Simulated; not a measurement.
# Is this Zn4Se3S stable against decomposition?

Theory: DFT PBE, scalar-relativistic, plane waves, PAW. Settings: cutoff 420 eV, Γ-centred meshes spaced at most about 0.3 Å⁻¹ (2π included), Gaussian smearing. No spin polarisation.

Energies over the elements count from the elements' standard structures at the same level, with no fitted energy shifts.

All energies are static (0 K, no zero-point motion). The reference forms of S and Se are held partly by dispersion forces, which this level lacks.

The competitors are the elements and 6 reference phases of this chemical system (from databases or known types: Zn2SeS, ZnS, ZnS2, ZnS3, ZnSe, ZnSe2), relaxed at the same level; other known phases may be missing.

The candidate was reached from: S/Se ordered on a cell of ZnS.

```cif
data_structure
_symmetry_space_group_name_H-M 'P3m1'
_symmetry_Int_Tables_number 156
_cell_length_a 3.9992
_cell_length_b 3.9992
_cell_length_c 13.1058
_cell_angle_alpha 90.000
_cell_angle_beta 90.000
_cell_angle_gamma 120.000
_cell_volume 181.53
loop_
_atom_site_label
_atom_site_type_symbol
_atom_site_symmetry_multiplicity
_atom_site_Wyckoff_symbol
_atom_site_fract_x
_atom_site_fract_y
_atom_site_fract_z
_atom_site_occupancy
Zn1 Zn 1 a 0.00000 0.00000 0.00806 1
Zn2 Zn 1 a 0.00000 0.00000 0.49785 1
Zn3 Zn 1 b 0.33333 0.66667 0.24228 1
Zn4 Zn 1 c 0.66667 0.33333 0.75262 1
Se1 Se 1 a 0.00000 0.00000 0.68684 1
Se2 Se 1 b 0.33333 0.66667 0.43233 1
Se3 Se 1 c 0.66667 0.33333 0.94206 1
S1 S 1 a 0.00000 0.00000 0.18797 1
```

Problem. Into what would it decompose?

Solution. Its formation energy is -0.730 eV/atom. The lowest competing mixture at this composition is this:

| phase | space group | source | share of atoms | ΔE_f (eV/atom) |
| --- | --- | --- | --- | --- |
| ZnS | F-43m (No. 216) | COD | 0.2500 | -0.822 |
| ZnSe | F-43m (No. 216) | Materials Project | 0.7500 | -0.713 |

The mixture lies at -0.740 eV/atom, and the candidate lies 10 meV/atom above it (11 meV/atom from unrounded values). The candidate matches no cell in the subsets of the Crystallography Open Database and the Materials Project at hand. Such a margin is small enough for a metastable phase. Whether it is a true minimum wasn't tested by phonons.
